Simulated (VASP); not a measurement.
RuN:

```
CELL_PARAMETERS angstrom
0.00000 2.44744 2.44744
2.44744 0.00000 2.44744
2.44744 2.44744 0.00000
ATOMIC_POSITIONS crystal
Ru 0.00000 0.00000 0.00000
N 0.25000 0.25000 0.25000
```

The cell comes from a database or a generator and needn't be the stable form of this composition.

Base run:

- Program: VASP 6.6.1
- Functional: LDA
- Potentials or basis: VASP PAW LDA potentials, release 64 (Ru_pv, N)
- Cutoff: 520 eV
- k mesh: 7 × 7 × 7
- Occupations: gaussian, width 0.05 eV
- Spin: collinear spin, random start
- Starting moments: [-0.91, 0.0] μB
- Hubbard terms: Ru d U = 7 eV

Its results: band gap on the k mesh none (metal or under the smearing width); pressure -40.2 GPa; net moment 0.00 μB per cell.

**Question.** The run is repeated on the same cell with these changes: hubbard terms from Ru d U = 7 eV to Ru d U = 5 eV; moments at the start from [-0.91, 0.0] to [-0.12, 0.0]. What comes out?

**Answer.** Band gap on the k mesh none (metal or under the smearing width); pressure -42.5 GPa; net moment 0.00 μB per cell.

Caveats: the pressure on the cell as given is tens of GPa.

Of two timed runs behind this (LDA+U single point; inputs of 2 atoms), the shorter took 21 s of wall time and the longer 22 s, on one MPI rank of Intel Xeon Platinum 8488C (Sapphire Rapids). Launch command: `mpirun -np 1 vasp_std > vasp.out`. The hosts were shared with other jobs, which can slow a run.
